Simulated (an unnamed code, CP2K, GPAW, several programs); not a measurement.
# What each method gives for Li₃BrO (antiperovskite)

Li₃BrO in the antiperovskite structure, relaxed with r2SCAN in the unnamed code, was computed with several methods. It is cubic, Pm-3m (No. 221); a = 3.952 Å in the conventional setting, 12.35 Å³ an atom. Br is surrounded by 12 Li at 2.79 Å; O is surrounded by 6 Li at 1.98 Å; Li is surrounded by 2 O at 1.98 Å and 4 Br at 2.79 Å. Spin-unpolarised throughout. Whether this structure exists isn't addressed.

Space group Pm-3m (No. 221). a = 3.952 Å, b = 3.952 Å, c = 3.952 Å, α = 90.00°, β = 90.00°, γ = 90.00°

| atom | site | symmetry | x | y | z |
| --- | --- | --- | --- | --- | --- |
| Br | 1a | m-3m | 0.0000 | 0.0000 | 0.0000 |
| O | 1b | m-3m | 0.5000 | 0.5000 | 0.5000 |
| Li | 3c | 4/mm.m | 0.5000 | 0.5000 | 0.0000 |

Gaps and times are for a single point on this cell; volume and bulk modulus come from each method's own relaxation or energy curve at fixed shape. Times are rough, from shared hosts (Arm Neoverse V2), and each method has its own mesh and cell size. Gaps from k meshes are read at a limited set of points (mesh, symmetry points, PBE's band edges), so each method's own least gap may be somewhat smaller. Minimal bases can be far off for gaps. GLLB-SC's gap includes the derivative discontinuity. d marks a direct gap, i an indirect one (no mark: not told apart), a dash a value that wasn't computed or didn't pass its checks.

| method | kind | gap (eV) | own volume (Å³/atom) | bulk modulus (GPa) | atoms computed | processor time |
| --- | --- | --- | --- | --- | --- | --- |
| light PBE (260 eV, its own mesh) | light plane-wave | 4.49 d | – | – | 5 | 0.65 s |
| PBE | semilocal | 4.43 d | 12.67 | 49 | 5 | 1.9 s |
| r2SCAN | semilocal | 5.17 d | 12.35 | 53 | 5 | 4.6 s |
| GLLB-SC (GPAW) | model potential | 8.08 | – | – | 5 | – |
| PBE/SZV (CP2K) | small basis | 3.44 d | – | – | 5 | – |
| PBE/DZVP (CP2K) | small basis | 4.41 i | 12.83 | 50 | 5 | – |

Against r2SCAN (5.17 eV) the nearest gap at the points sampled is that of light PBE (260 eV, its own mesh) (-0.68 eV) and the farthest that of GLLB-SC (GPAW) (+2.91 eV). r2SCAN is only a yardstick of convenience: semilocal gaps usually lie below measured ones, which GLLB-SC and hybrids aim to mend.

Volumes against r2SCAN's: PBE +2.6 %, PBE/DZVP (CP2K) +3.9 %.

The runs are scalar-relativistic, without spin-orbit coupling.
